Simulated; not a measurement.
Level of theory: DFT PBE, scalar-relativistic, plane waves, PAW. All cells share a 420 eV cutoff and Γ-centred k meshes spaced at most about 0.3 Å⁻¹ (about 0.25 or finer for metals, 2π included). No spin polarisation.

These are static total energies at zero pressure.

Compare these two cells of Cs4Sn, each relaxed at this level.

A.

```cif
data_structure
_symmetry_space_group_name_H-M 'Pm-3m'
_symmetry_Int_Tables_number 221
_cell_length_a 7.9634
_cell_length_b 7.9634
_cell_length_c 7.9634
_cell_angle_alpha 90.000
_cell_angle_beta 90.000
_cell_angle_gamma 90.000
_cell_volume 505.00
loop_
_atom_site_label
_atom_site_type_symbol
_atom_site_symmetry_multiplicity
_atom_site_Wyckoff_symbol
_atom_site_fract_x
_atom_site_fract_y
_atom_site_fract_z
_atom_site_occupancy
Cs1 Cs 1 a 0.00000 0.00000 0.00000 1
Cs2 Cs 3 d 0.50000 0.00000 0.00000 1
Sn1 Sn 1 b 0.50000 0.50000 0.50000 1
```

B.

```cif
data_structure
_symmetry_space_group_name_H-M 'Pm-3m'
_symmetry_Int_Tables_number 221
_cell_length_a 7.7136
_cell_length_b 7.7136
_cell_length_c 7.7136
_cell_angle_alpha 90.000
_cell_angle_beta 90.000
_cell_angle_gamma 90.000
_cell_volume 458.96
loop_
_atom_site_label
_atom_site_type_symbol
_atom_site_symmetry_multiplicity
_atom_site_Wyckoff_symbol
_atom_site_fract_x
_atom_site_fract_y
_atom_site_fract_z
_atom_site_occupancy
Cs1 Cs 1 a 0.00000 0.00000 0.00000 1
Cs2 Cs 3 c 0.50000 0.50000 0.00000 1
Sn1 Sn 1 b 0.50000 0.50000 0.50000 1
```

Task: Which placement of the atoms is lower in energy, and by how much?

Result: B is lower, by 0.58 eV/atom. The two share one framework of sites and differ in which element sits where. A has space group Pm-3m (No. 221), 101.0 Å³/atom and no gap on its mesh; B has space group Pm-3m (No. 221), 91.8 Å³/atom and no gap. Counting all near atoms (those within 1.25 times the shortest distance at each site; a plus sign parts nearer from farther groups; a slash parts the counts of unlike sites), A has Cs 2/6, Sn 12+8 and B has Cs 2/12+8, Sn 6. The denser one is the lower, and pressure would at first widen the difference. Even the lower one lies +0.06 eV/atom against the reference forms of the elements (uncorrected), so neither is stable at this level. Both come from invented guesses.
